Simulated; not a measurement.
input.yaml

```yaml
crystal:
  lattice:
    - [14.0, 0.0, 0.0]
    - [0.0, 14.4, 0.0]
    - [0.0, 0.0, 14.8]
  atoms:
    - { symbol: Fe, position: [0.5, 0.5, 0.5], spin: 6.0 }
  symmetry: { detect: false, time_reversal: true }
hamiltonian:
  xc: pbe
  pseudopotentials:
    kind: paw
    paw:
      Fe: "pseudopotentials/Fe.paw"
basis:
  ecutwfc: 420
  fft_grid_basis: typed
kpoints:
  mp_grid: { grid: [1, 1, 1], shift: [0, 0, 0] }
magnetization:
  spin_polarized: true
scf:
  occupations: { method: fermi_dirac, width: 0.01 }
```

Terminal output

```
Warning: where an SCF of this run starts from atoms to list the orders of its open shells, Fe (site 0, from 0) starts with 4.00 μB on its 3d shell, in the place of the 6.00 μB that the deck gives it: its open shells can hold no more by Hund's first rule. To start from spheres of the given moment, type scf.initial_density.shell_occupations: []
Engine: dft, aarch64-unknown-linux-gnu
Pseudopotentials: kind: paw
Pseudopotential: Fe, paw, valence charge 16, recommended cutoff 420 eV (normal) 
Functional definition: PBE
  parameter kappa = 0.804
  parameter beta = 0.06672455060314922
  exchange = pbe_x(kappa = kappa, mu = beta*pi^2/3)
  correlation = pbe_c(beta = beta)
Crystal: 1 atoms, lattice volume = 2983.680 Å³
Basis set: ecut = 420 eV, 58327 PW (Γ)
Bands: 15, of which v1, the nominal top of the filled ones, is band 8 counted from 1 (7 counted from 0)
Symmetry: 1 space group operations
k-points: 1
Non-local potential: Fe, projectors of the file, l = 0: 3, l = 1: 2, l = 2: 3, l = 3: 1
PAW form: soft (Blöchl's): semilocal exchange-correlation on the pseudo side does not see the compensation charge
PAW one-centre angular grid: Fe, 590 points (default); XC on 64 Gauss nodes
Initial density: superposition of atomic densities (neutral atoms: chi_scale 0, normalization atom)
Starting moments: Σ|m| = 6 μB on 1 of 1 site
Initial wavefunctions: pseudopotential atomic-orbital guess
Functional: x = pbe(κ = 0.804, μ = 0.2195149727645171), c = pbe(β = 0.06672455060314922)
SCF iter   1: F=—  HF=-4475.095034 eV  |F-HF|=—  |Δ(HF+E_count)|=         —  Δρ=2.85e-3 (↑2.16e-3 ↓2.85e-3)  dr2=6.56e-1  dr2_m=6.83e-3  M=4.000 μB ∫|m|=4.042 μB  β_m=0.30  ethr=3.10e-3  ⟨swp⟩=11.0  Hψ=233  notcnv=0
Mixer restart at iter 1: flushing history
SCF iter   2: F=—  HF=-4475.152012 eV  |F-HF|=—  |Δ(HF+E_count)|=   5.70e-2  Δρ=1.10e-3 (↑3.72e-4 ↓1.10e-3)  dr2=2.71e-2  dr2_m=4.58e-3  M=4.000 μB ∫|m|=4.071 μB  β_m=0.27  ethr=3.10e-3  ⟨swp⟩=3.5  Hψ=78  notcnv=0
spin=Collinear: Resta preconditioning applied to the charge; magnetization (m = ρ↑ − ρ↓) channel mixes plain (no charge-response kernel on spin).
SCF iter   3: F=—  HF=-4475.589536 eV  |F-HF|=—  |Δ(HF+E_count)|=         —  Δρ=4.34e-3 (↑2.02e-4 ↓4.34e-3)  dr2=8.23e-2  dr2_m=1.29e-1  M=4.000 μB ∫|m|=4.069 μB  β_m=1.00  ethr=1.70e-4  ⟨swp⟩=3.0  Hψ=60  notcnv=0  defer=2  κ⁻¹=1.0e0(r=1)
SCF iter   4: F=—  HF=-4475.410014 eV  |F-HF|=—  |Δ(HF+E_count)|=   1.80e-1  Δρ=3.04e-3 (↑1.97e-4 ↓3.04e-3)  dr2=2.66e-1  dr2_m=5.96e-2  M=4.000 μB ∫|m|=4.046 μB  β_m=0.27  ethr=3.13e-4  ⟨swp⟩=3.0  Hψ=63  notcnv=0  defer=2
SCF iter   5: F=—  HF=-4475.454099 eV  |F-HF|=—  |Δ(HF+E_count)|=   4.41e-2  Δρ=1.33e-3 (↑8.74e-4 ↓1.33e-3)  dr2=1.73e-2  dr2_m=3.10e-2  M=4.000 μB ∫|m|=4.051 μB  β_m=0.64  ethr=3.13e-4  ⟨swp⟩=3.0  Hψ=81  notcnv=0  defer=3
SCF iter   6: F=—  HF=-4475.488057 eV  |F-HF|=—  |Δ(HF+E_count)|=   3.40e-2  Δρ=1.56e-3 (↑2.97e-4 ↓1.56e-3)  dr2=4.88e-2  dr2_m=2.28e-2  M=4.000 μB ∫|m|=4.051 μB  β_m=0.40  ethr=1.08e-4  ⟨swp⟩=3.5  Hψ=54  notcnv=0  defer=3
SCF iter   7: F=—  HF=-4475.521405 eV  |F-HF|=—  |Δ(HF+E_count)|=   3.33e-2  Δρ=9.51e-4 (↑4.86e-4 ↓9.51e-4)  dr2=6.65e-3  dr2_m=1.18e-2  M=4.000 μB ∫|m|=4.052 μB  β_m=0.75  ethr=1.08e-4  ⟨swp⟩=4.5  Hψ=78  notcnv=0  defer=3
SCF iter   8: F=—  HF=-4475.538949 eV  |F-HF|=—  |Δ(HF+E_count)|=   1.75e-2  Δρ=1.23e-3 (↑1.18e-4 ↓1.23e-3)  dr2=8.12e-3  dr2_m=1.15e-2  M=4.000 μB ∫|m|=4.053 μB  β_m=0.79  ethr=4.16e-5  ⟨swp⟩=4.0  Hψ=76  notcnv=0  defer=3
SCF iter   9: F=—  HF=-4475.549958 eV  |F-HF|=—  |Δ(HF+E_count)|=   1.10e-2  Δρ=8.59e-4 (↑1.03e-4 ↓8.59e-4)  dr2=1.69e-2  dr2_m=5.63e-3  M=4.000 μB ∫|m|=4.056 μB  β_m=0.65  ethr=4.16e-5  ⟨swp⟩=3.5  Hψ=74  notcnv=0  defer=3
SCF iter  10: F=—  HF=-4475.558322 eV  |F-HF|=—  |Δ(HF+E_count)|=   8.36e-3  Δρ=6.77e-4 (↑7.42e-5 ↓6.77e-4)  dr2=6.49e-3  dr2_m=3.64e-3  M=4.000 μB ∫|m|=4.065 μB  β_m=0.74  ethr=4.16e-5  ⟨swp⟩=4.0  Hψ=76  notcnv=0  defer=2
SCF iter  11: F=—  HF=-4475.565831 eV  |F-HF|=—  |Δ(HF+E_count)|=   7.51e-3  Δρ=5.68e-4 (↑2.43e-5 ↓5.68e-4)  dr2=3.00e-3  dr2_m=2.29e-3  M=4.000 μB ∫|m|=4.067 μB  β_m=0.87  ethr=4.06e-5  ⟨swp⟩=3.0  Hψ=68  notcnv=0  defer=2
SCF iter  12: F=—  HF=-4475.569736 eV  |F-HF|=—  |Δ(HF+E_count)|=   3.91e-3  Δρ=3.58e-4 (↑1.35e-5 ↓3.58e-4)  dr2=1.80e-3  dr2_m=8.86e-4  M=4.000 μB ∫|m|=4.064 μB  β_m=0.94  ethr=1.87e-5  ⟨swp⟩=3.0  Hψ=58  notcnv=0  defer=2
SCF iter  13: F=—  HF=-4475.566847 eV  |F-HF|=—  |Δ(HF+E_count)|=   2.89e-3  Δρ=6.34e-4 (↑6.01e-5 ↓6.34e-4)  dr2=4.18e-3  dr2_m=2.72e-3  M=4.000 μB ∫|m|=4.064 μB  β_m=0.76  ethr=1.13e-5  ⟨swp⟩=4.0  Hψ=73  notcnv=0  defer=2  recentre
SCF iter  14: F=—  HF=-4475.571653 eV  |F-HF|=—  |Δ(HF+E_count)|=   4.81e-3  Δρ=5.25e-5 (↑2.22e-5 ↓5.25e-5)  dr2=8.06e-5  dr2_m=1.56e-5  M=4.000 μB ∫|m|=4.067 μB  β_m=0.88  ethr=1.13e-5  ⟨swp⟩=3.5  Hψ=70  notcnv=0  defer=2
SCF iter  15: F=—  HF=-4475.571416 eV  |F-HF|=—  |Δ(HF+E_count)|=   2.37e-4  Δρ=1.37e-4 (↑4.79e-6 ↓1.37e-4)  dr2=2.07e-4  dr2_m=1.32e-4  M=4.000 μB ∫|m|=4.067 μB  β_m=0.88  ethr=5.04e-7  ⟨swp⟩=2.0  Hψ=55  notcnv=0  defer=2
SCF iter  16: F=—  HF=-4475.571611 eV  |F-HF|=—  |Δ(HF+E_count)|=   1.95e-4  Δρ=9.11e-5 (↑2.54e-6 ↓9.11e-5)  dr2=9.91e-5  dr2_m=5.59e-5  M=4.000 μB ∫|m|=4.066 μB  β_m=0.94  ethr=5.04e-7  ⟨swp⟩=2.5  Hψ=59  notcnv=0  defer=2
SCF iter  17: F=—  HF=-4475.571705 eV  |F-HF|=—  |Δ(HF+E_count)|=   9.39e-5  Δρ=1.28e-5 (↑5.53e-6 ↓1.28e-5)  dr2=4.43e-6  dr2_m=1.78e-6  M=4.000 μB ∫|m|=4.066 μB  β_m=0.77  ethr=5.04e-7  ⟨swp⟩=2.0  Hψ=61  notcnv=0  defer=2
SCF iter  18: F=—  HF=-4475.571707 eV  |F-HF|=—  |Δ(HF+E_count)|=   2.66e-6  Δρ=5.31e-6 (↑1.76e-6 ↓5.31e-6)  dr2=9.66e-7  dr2_m=1.99e-7  M=4.000 μB ∫|m|=4.066 μB  β_m=0.84  ethr=2.77e-8  ⟨swp⟩=2.0  Hψ=43  notcnv=0  defer=2
SCF iter  19: F=—  HF=-4475.571708 eV  |F-HF|=—  |Δ(HF+E_count)|=   3.07e-7  Δρ=1.42e-6 (↑3.51e-7 ↓1.42e-6)  dr2=5.24e-8  dr2_m=1.26e-8  M=4.000 μB ∫|m|=4.066 μB  β_m=0.92  ethr=6.04e-9  ⟨swp⟩=2.0  Hψ=42  notcnv=0  defer=2
SCF iter  20: F=-4475.571708 eV  HF=-4475.571708 eV  |F-HF|=4.14e-9  |Δ(HF+E_count)|=   3.11e-8  Δρ=8.89e-7 (↑1.29e-7 ↓8.89e-7)  dr2=1.00e-8  dr2_m=5.92e-9  M=4.000 μB ∫|m|=4.066 μB  ethr=3.28e-10  ⟨swp⟩=1.0  Hψ=84  notcnv=0
SCF 1 converged in 20 iterations: F = -4475.571708 eV  dr2 = 1.00e-8
iteration 20: the least curvature of the free energy that was read at this close is 0.000 (0.051 in the run's own bands): near zero (its residual is 0.006), and the free energy falls along no way that was tried (none was if the reading's last walks met no value under 0.05)
SCF converged after 20 iterations
Magnetization: 4.0000 μB (10.0000 up, 6.0000 down)
Absolute magnetization: 4.0664 μB (∫|ρ↑−ρ↓|, with the PAW one-centre terms)
Spin contamination: 0.0109 ħ² per cell (⟨S²⟩ above its minimum at these occupations)
Per-site moments (μB) at R_I (Å): [(4.000037653993992, 5.775)]
Free energy (F): -4475.571708 eV
Harris-Foulkes:  -4475.571708 eV  (|F-HF|=4.14e-9)
Internal energy: -4475.571707 eV  (E = F + TS)
E sigma→0 (E₀):  -4475.571707 eV
Entropy (-TS):   -0.000001 eV (-0.001 meV/atom)
Fermi energy:    -3.830365 eV
--- Per-component energies (eV) ---
  E_band       = -571.668769
  E_kinetic    = 340.926771
  E_local      = -5712.733158  (includes V_loc(G=0)·N_el)
  E_nonlocal   = 234.500084
  E_hartree    = 2511.664776
  E_xc         = -110.435568
  E_vxc        = -141.511056  (∫ρ·V_xc dr)
  E_paw        = -1376.521829  (= ΣΔE_a)
  E_vpaw       = -316.176195  (= ΣTr[D̂ρ^β])
  E_aug_tail   = 0.000861  (compensation charges beyond the density's cutoff)
  E_ewald      = -362.973644
  E_smearing   = -0.000001  (= −TS)
  E_closure    = -0.000000  (closes the sum)
  Σ components = -4475.571708   (vs F -4475.571708, Δ=0.00e0)
--- Band table (eV) ---
  k-point 0 ↑: bands = ["-92.9315", "-59.6034", "-58.7164", "-58.7160", "-7.1561", "-7.1560", "-6.8864", "-6.7174", "-5.7172", "-5.0413", "-1.4400", "-1.0530", "-1.0516", "-0.1046", "0.5798"]
  k-point 0 ↓: bands = ["-89.1333", "-55.6088", "-55.1090", "-55.1089", "-4.1103", "-3.9568", "-3.7039", "-3.1810", "-3.1807", "-2.7523", "-0.7336", "-0.7310", "-0.4342", "-0.0652", "0.5921"]
```

Command:

```sh
dft run input.yaml --threads 4 --pin off --max-ram 8192MiB --backend cpu --events-out ev --progress --plain --runs-dir out
```

On 4 threads of Arm Neoverse V1 (shared host) this took about 33 s of wall time and 120 s of CPU time, with 1.6 GiB at the peak.
